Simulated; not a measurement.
The elements of this relaxed trial crystal are hidden behind letters.

```
lattice vectors (Å)
   2.9257    0.0000    0.0000
   0.0000    2.9257    0.0000
   0.0000    0.0000   11.8975
fractional positions
X 0.0000 0.0000 0.8799
X 0.0000 0.0000 0.1201
X 0.0000 0.0000 0.3598
X 0.0000 0.0000 0.6402
Z 0.5000 0.5000 0.0000
Z 0.5000 0.5000 0.2397
Z 0.5000 0.5000 0.7603
Q 0.5000 0.5000 0.5000
```

The calculation used an electronic-structure code, DFT PBE, scalar-relativistic, plane waves, PAW. Cutoff 420 eV, Γ-centred 12×12×4 mesh (8-atom cell), Gaussian smearing of 0.10 eV, no spin polarisation.

- Space group: P4/mmm (No. 123)
- Conventional cell: a = 2.926 Å, c = 11.897 Å
- Volume per atom: 12.73 Å³
- Density: 6.37 g/cm³
- Energy over the elements: −0.70 eV/atom
- Gap on the 12×12×4 mesh of the 8-atom cell: 0 eV (a metal)

Energies are uncorrected and count from the elements' standard states at the same level.

Question: X is a p-block element of period 3, Z is a d-block element of period 4 and Q is a d-block element of period 5. Which elements are they?

Answer: X = Al, Z = Ni, Q = Pd, so the formula is Al4Ni3Pd. Density times volume gives a mean mass of 6.37 × 12.73/1.6605 = 48.8 u per atom, and this set has 48.8 u. Al on its first site is surrounded by 8 Ni at 2.51 Å and 6 Al at 2.85–2.93 Å; around Ni on a site of symmetry 4/mmm lie 8 Al at 2.51 Å and 6 Ni at 2.85–2.93 Å; Pd is surrounded by 8 Al at 2.66 Å, 4 Pd at 2.93 Å and 2 Ni at 3.10 Å; 2 more sites not described. Other sets within the hints have nearly the same mass, so mass alone doesn't settle it; this one was computed.

Trial moments died out on the coarse mesh, so the last step has no spin; another magnetic start might hold. A later test with randomly moved atoms came back to the same energy, though modes that don't fit the test's cell weren't probed.

Wall-clock times with 8 atoms in the input, where recorded: PBE single point, 61 s; PBE cell relaxation (2 runs), 2.2 to 4.1 min each. They ran on one thread of Arm Neoverse V2. Launch command: `dft run input.yaml --threads 1 --pin off --max-ram 2560MiB --backend cpu --events-out ev --progress --plain --runs-dir out`. Each time covers all that its run computed. The hosts were shared, so the times are rough. The program was a development build.
